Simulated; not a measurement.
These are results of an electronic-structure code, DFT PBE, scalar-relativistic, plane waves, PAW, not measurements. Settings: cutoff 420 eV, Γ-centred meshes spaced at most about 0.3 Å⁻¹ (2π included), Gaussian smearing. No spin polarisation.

These are static total energies at zero pressure.

Two relaxed structures of BaHgI4:

A.

```xyz
6
Lattice="4.7183 0.0000 0.0000 -2.3592 4.0862 0.0000 0.0000 0.0000 15.5506" Properties=species:S:1:pos:R:3 pbc="T T T"
Ba    0.0000    0.0000    7.7753
Hg    0.0000    0.0000    0.0000
I     2.3592    1.3621   13.9605
I     2.3592    1.3621    5.7239
I     0.0000    2.7241    9.8267
I     0.0000    2.7241    1.5901
```

B.

```xyz
6
Lattice="5.0484 0.0000 0.0000 -1.0921 7.5243 0.0000 -1.8216 -0.3090 8.7603" Properties=species:S:1:pos:R:3 pbc="T T T"
Ba    1.6872    0.0942    4.4585
Hg    3.6677    7.1276    0.5090
I    -0.8454    2.0346    5.4892
I     0.6483    5.4331    7.2818
I     1.5422    1.5078    1.1775
I     3.1388    5.6033    2.9849
```

Question: Which form is favoured at zero pressure, and by what margin per atom?

Answer: B is lower, by 61 meV/atom. A has space group P-3m1 (No. 164), 50.0 Å³/atom and a gap of 1.35 eV on its mesh; B has space group P1 (No. 1), 55.5 Å³/atom and a gap of 2.10 eV. Counting I atoms around Ba and Hg (those within 1.25 times the shortest such distance or 1.15 times the sum of covalent radii), A has Ba 6, Hg 6 and B has Ba 6, Hg 3. Origin: A, invented; B, invented, then shaken at random and relaxed again.

Weakly bound directions are ill-defined at this level, which has no dispersion term (P-3m1, P1), and this can change margins and order among such cells. These runs have no spin–orbit coupling, which can matter for Hg and I. Kohn–Sham gaps at this level usually fall short of measured ones. The missing spin–orbit coupling can work the other way here. Cells relaxed within their symmetry can be saddle points.
